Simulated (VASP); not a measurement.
SnS2 (CdCl2 (3R octahedral) bulk), PBEsol single-point calculation: VASP's output and the unnamed code's

POSCAR

```
Sn S
 1.0000000000000000
     1.8307252304451918    1.0569697046097715    6.0176040151792112
    -1.8307252304451918    1.0569697046097715    6.0176040151792112
     0.0000000000000000   -2.1139394092195429    6.0176040151792112
 Sn  S
   1   2
Cartesian
 -0.0000000000000000 -0.0000000000000000  0.0000000000000000
 -0.0000000000000000  0.0000000000000000  4.5554451568981520
  0.0000000000000001  0.0000000000000001 13.4973668886394815
```

VASP ran with the recommended PBE PAW datasets (26 valence electrons in the cell).

From OUTCAR

```
k-points           NKPTS =     65   k-points in BZ     NKDIM =     65   number of bands    NBANDS=     20

   NELECT =      26.0000    total number of electrons

   dimension x,y,z NGX =    48 NGY =   48 NGZ =   48
   dimension x,y,z NGXF=    96 NGYF=   96 NGZF=   96

  energy-cutoff  :      520.00
  volume of cell :       69.87
      direct lattice vectors                 reciprocal lattice vectors
     1.830725230  1.056969705  6.017604015     0.273115808  0.157683485  0.055393032
    -1.830725230  1.056969705  6.017604015    -0.273115808  0.157683485  0.055393032
     0.000000000 -2.113939409  6.017604015     0.000000000 -0.315366970  0.055393032

 k-points in reciprocal lattice and weights: KPOINTS created by Atomic Simulation Env
   0.00000000  0.00000000  0.00000000       0.002
   0.12500000  0.00000000  0.00000000       0.012
   0.25000000  0.00000000  0.00000000       0.012
   0.37500000  0.00000000  0.00000000       0.012
   0.50000000  0.00000000  0.00000000       0.006
   0.12500000  0.12500000  0.00000000       0.012
   0.25000000  0.12500000  0.00000000       0.023
   0.37500000  0.12500000  0.00000000       0.023
   ...

 E-fermi :   4.3397

 k-point     1 :       0.0000    0.0000    0.0000
  band No.  band energies     occupation
      1     -16.5462      2.00000
      2     -16.5462      2.00000
      3     -16.5056      2.00000
      4     -16.4769      2.00000
      5     -16.4769      2.00000
      6      -9.4710      2.00000
      7      -7.4308      2.00000
      8      -1.2430      2.00000
      9       3.6505      2.00000
     10       3.6505      2.00000
     11       3.9416      2.00000
     12       3.9416      2.00000
     13       4.1960      2.00000
     14       6.1228      0.00000
     15       7.7455      0.00000
     16       9.4416      0.00000
     17       9.4416      0.00000
     18      13.1392      0.00000
     19      13.2900      0.00000
     20      13.2900      0.00000

 k-point     2 :       0.1250    0.0000    0.0000
  band No.  band energies     occupation
      1     -16.5563      2.00000
      2     -16.5375      2.00000
      3     -16.4986      2.00000
      4     -16.4825      2.00000
      5     -16.4758      2.00000
      6      -9.2944      2.00000
      7      -7.3143      2.00000
      8      -1.2019      2.00000
      9       2.4013      2.00000
     10       3.1970      2.00000
     11       3.2419      2.00000
     12       4.0339      2.00000
     13       4.1392      2.00000
     14       6.9004      0.00000
     15       8.4435      0.00000
     16       9.3718      0.00000
     17       9.8531      0.00000
     18      12.4488      0.00000
     19      13.5875      0.00000
     20      13.6814      0.00000

 k-point     3 :       0.2500    0.0000    0.0000
  band No.  band energies     occupation
      1     -16.5844      2.00000
      2     -16.5222      2.00000
      3     -16.4991      2.00000
      4     -16.4752      2.00000
      5     -16.4673      2.00000
      6      -8.7849      2.00000
      7      -7.0392      2.00000
      8      -1.3661      2.00000
      9       0.9198      2.00000
     10       2.0655      2.00000
     11       2.5335      2.00000
     12       3.9007      2.00000
     13       3.9344      2.00000
     14       6.8106      0.00000
     15       9.0304      0.00000
     16      10.6278      0.00000
     17      10.6436      0.00000
     18      11.6512      0.00000
     19      13.2774      0.00000
     20      14.1914      0.00000

 k-point     4 :       0.3750    0.0000    0.0000
  band No.  band energies     occupation
      1     -16.6144      2.00000
      2     -16.5162      2.00000
      3     -16.5102      2.00000
      4     -16.4553      2.00000
      5     -16.4491      2.00000
      6      -8.0401      2.00000
      7      -6.8563      2.00000
      8      -2.1502      2.00000
      9       0.1558      2.00000
     10       1.6534      2.00000
     11       2.0367      2.00000
     12       3.4403      2.00000
     13       3.7757      2.00000
     14       6.2285      0.00000
     15       9.0356      0.00000
     16      10.9569      0.00000
     17      11.0478      0.00000
     18      11.5050      0.00000
     19      13.4175      0.00000
     20      14.4623      0.00000

 ...

  Total       -0.0744457     -0.0744457      0.2542312      0.0000000      0.0000000      0.0000000
  in kB       -1.7072205     -1.7072205      5.8301381      0.0000000      0.0000000      0.0000000
  external PRESSURE =       0.8052323 kB  Pullay stress =       0.0000000 kB

 POSITION                                       TOTAL-FORCE (eV/Angst)
 -----------------------------------------------------------------------------------
      0.00000      0.00000      0.00000         0.000000     -0.000000      0.000000
      0.00000      0.00000      4.55545         0.000000      0.000000     -0.043611
      0.00000      0.00000     13.49737         0.000000     -0.000000      0.043611
 -----------------------------------------------------------------------------------
    total drift:                               -0.000000     -0.000000     -0.000000

  FREE ENERGIE OF THE ION-ELECTRON SYSTEM (eV)
  ---------------------------------------------------
  free  energy   TOTEN  =       -14.2611965230 eV

  energy  without entropy=      -14.2611965230  energy(sigma->0) =      -14.26119652
```

Each program uses its own PAW datasets. VASP's cell holds 26 valence electrons and the unnamed code's 26. The unnamed code's stress includes a Pulay correction; VASP's doesn't.

Task: What does the unnamed code give for the same cell and level of theory?

Result: gap between bands v and c 1.01 eV; least direct gap 1.20 eV; pressure 0.2 GPa; largest force 0.04 eV/Å.

The unnamed code printed

```
SCF 1 converged in 7 iterations: F = -7720.822157 eV  dr2 = 1.23e-9
  greatest PAW one-centre occupation: 0.994 electrons in one spin orbital (limit 2), on the Sn atom at site 0 (counted from 0), in its partial waves of l = 2
NSCF: frozen V_eff on 10 k-points
SCF converged after 7 iterations
Free energy (F): -7720.822157 eV
Harris-Foulkes:  -7720.822157 eV  (|F-HF|=1.65e-9)
Internal energy: -7720.822157 eV  (E = F + TS)
E sigma→0 (E₀):  -7720.822157 eV
Fermi energy:    6.068306 eV
--- Per-component energies (eV) ---
  E_band       = -129.907445
  E_kinetic    = 400.619338
  E_local      = -1669.931900  (includes V_loc(G=0)·N_el)
  E_nonlocal   = 29.116493
  E_hartree    = 876.955538
  E_xc         = -569.372732
  E_vxc        = -269.402956  (∫ρ·V_xc dr)
  E_paw        = -5239.610334  (= ΣΔE_a)
  E_vpaw       = -374.219482  (= ΣTr[D̂ρ^β])
  E_aug_tail   = 0.000003  (compensation charges beyond the density's cutoff)
  E_ewald      = -1549.007302
  E_core_change = 0.408738  (= ΣΔE_core)
  E_smearing   = -0.000000  (= −TS)
  E_closure    = 0.000000  (closes the sum)
  Σ components = -7720.822157   (vs F -7720.822157, Δ=0.00e0)
--- Forces (eV/Å), atoms counted from 1 ---
  atom   1  Sn    -0.00000000    -0.00000000     0.00000000
  atom   2  S      0.00000000    -0.00000000    -0.04342388
  atom   3  S      0.00000000     0.00000000     0.04342388
  max |Σ_I F_I| component: 1.05e-30 eV/Å
--- Stress (GPa, compression-positive) ---
       -0.088247       0.000000       0.000000
        0.000000      -0.088247       0.000000
        0.000000       0.000000       0.633667
  P = ⅓ Tr σ = 0.1524 GPa (1.524 kbar)
--- Band table (eV; the first three rows and the last of 65) ---
  k-point 0: bands = ["-14.8040", "-14.8040", "-14.7603", "-14.7331", "-14.7331", "-7.7079", "-5.6654", "0.5451", "5.4179", "5.4179", "5.7091", "5.7091", "5.9785", "7.8736", "9.5028", "11.1931", "11.1931"]
  k-point 1: bands = ["-14.8140", "-14.7952", "-14.7534", "-14.7387", "-14.7321", "-7.5313", "-5.5491", "0.5852", "4.1677", "4.9641", "5.0097", "5.8020", "5.9199", "8.6576", "10.1990", "11.1273", "11.6041"]
  k-point 2: bands = ["-14.8419", "-14.7794", "-14.7551", "-14.7304", "-14.7241", "-7.0219", "-5.2744", "0.4144", "2.6919", "3.8347", "4.3008", "5.6807", "5.7030", "8.5751", "10.7806", "12.3783", "12.3992"]
  k-point 64: bands = ["-14.8040", "-14.8040", "-14.7602", "-14.7331", "-14.7331", "-7.5763", "-5.9549", "1.4298", "4.2765", "5.3092", "5.3092", "5.8119", "5.8119", "8.9856", "9.6672", "11.3077", "11.3077"]
```

The PBEsol single point behind this (3 atoms in its input) took 4.1 min of wall time on one MPI rank of Intel Xeon Platinum 8488C. Command: `mpirun -np 1 vasp_std`. The host was shared with other jobs.
